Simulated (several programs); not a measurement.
## Many methods on one cell: AlGaN₂ (ordering on zincblende)

AlGaN₂ as one 4-atom ordering (P-4m2) on the zincblende lattice, relaxed with r2SCAN in the unnamed code, was computed with several methods. Space group P-4m2 (No. 115), tetragonal; conventional cell a = 3.138 Å, c = 4.423 Å, 10.89 Å³ an atom. Al is surrounded by 4 N at 1.89 Å; N is surrounded by 2 Al at 1.89 Å and 2 Ga at 1.95 Å; Ga is surrounded by 4 N at 1.95 Å. Spin-unpolarised throughout. Whether this structure exists isn't addressed.

```cif
data_structure
_symmetry_space_group_name_H-M 'P-4m2'
_symmetry_Int_Tables_number 115
_cell_length_a 3.1385
_cell_length_b 3.1385
_cell_length_c 4.4227
_cell_angle_alpha 90.000
_cell_angle_beta 90.000
_cell_angle_gamma 90.000
_cell_volume 43.56
loop_
_atom_site_label
_atom_site_type_symbol
_atom_site_symmetry_multiplicity
_atom_site_Wyckoff_symbol
_atom_site_fract_x
_atom_site_fract_y
_atom_site_fract_z
_atom_site_occupancy
Al1 Al 1 a 0.00000 0.00000 0.00000 1
N1 N 2 g 0.00000 0.50000 0.23909 1
Ga1 Ga 1 c 0.50000 0.50000 0.50000 1
```

Gaps and times are for a single point on this cell; volume and bulk modulus come from each method's own relaxation or energy curve at fixed shape, which is too stiff where a cell has free coordinates or axes. Times are rough, from shared hosts (Arm Neoverse V2; NVIDIA H100 80GB HBM3), and each method has its own mesh and cell size. A double dagger marks a value from a curve with shape and coordinates held. PM6 (MOPAC), PM7 (MOPAC), GFN1-xTB (tblite), GFN2-xTB (tblite) treat a cluster of cells at its zone centre, which samples few k points: where these miss a band edge, the gap comes out too large for that reason alone. Gaps from k meshes are read at a limited set of points (mesh, symmetry points, PBE's band edges), so each method's own least gap may be somewhat smaller. xTB and the PM methods were fitted mostly to molecules, and can miss a solid's gap by electronvolts. Minimal bases can be far off for gaps. Times of the plane-wave ladder aren't listed, since it ran on unlike processors and cards. G0W0 is at finite bands, cutoff and mesh. d marks a direct gap, i an indirect one (no mark: not told apart), a dash a value that wasn't computed or didn't pass its checks.

```csv
method,kind,gap (eV),own volume (Å³/atom),bulk modulus (GPa),atoms computed,processor time
light PBE (260 eV and a coarse mesh),light plane-wave,2.57 d,–,–,4,1 s
PBE,semilocal,2.85 d,11.20,183‡,4,–
PM7 (MOPAC),semi-empirical,9.58,–,–,cluster,–
PM6 (MOPAC),semi-empirical,7.18,–,–,cluster,–
GFN1-xTB (tblite),tight binding,1.07,–,–,cluster,–
GFN2-xTB (tblite),tight binding,2.42,10.47‡,155‡,cluster,–
PBE/SZV (CP2K),small basis,2.98 d,11.76‡,167‡,4,–
r2SCAN,semilocal,3.37 d,10.89,204‡,4,–
PBE/single zeta (GPAW),small basis,2.91 d,–,–,4,–
PBE+SOC,semilocal,2.85 d,–,–,4,–
PBE/DZVP (CP2K),small basis,2.91 d,11.26‡,180‡,4,–
G0W0@PBE (180 eV screening cutoff),many-body,4.26,–,–,4,–
G0W0@r2SCAN (260 eV screening cutoff),many-body,4.55,–,–,4,–
PBE0,hybrid,4.87 d,–,–,4,–
HSE06,hybrid,4.16 d,–,–,4,–
G0W0@HSE06 (180 eV screening cutoff),many-body,4.87,–,–,4,–
G0W0@PBE0 (180 eV screening cutoff),many-body,5.06,–,–,4,–
```

Against HSE06 (4.16 eV) and with closed or daggered gaps left aside, the nearest gap at the points sampled is that of G0W0@PBE (180 eV screening cutoff) (+0.10 eV) and the farthest that of PM7 (MOPAC) (+5.42 eV). HSE06 is only a yardstick of convenience: for gaps this wide it usually falls short of measured ones, so a larger value can be the better one.

Volumes against r2SCAN's: PBE +2.8 %.

Only the rows marked +SOC include spin-orbit coupling.
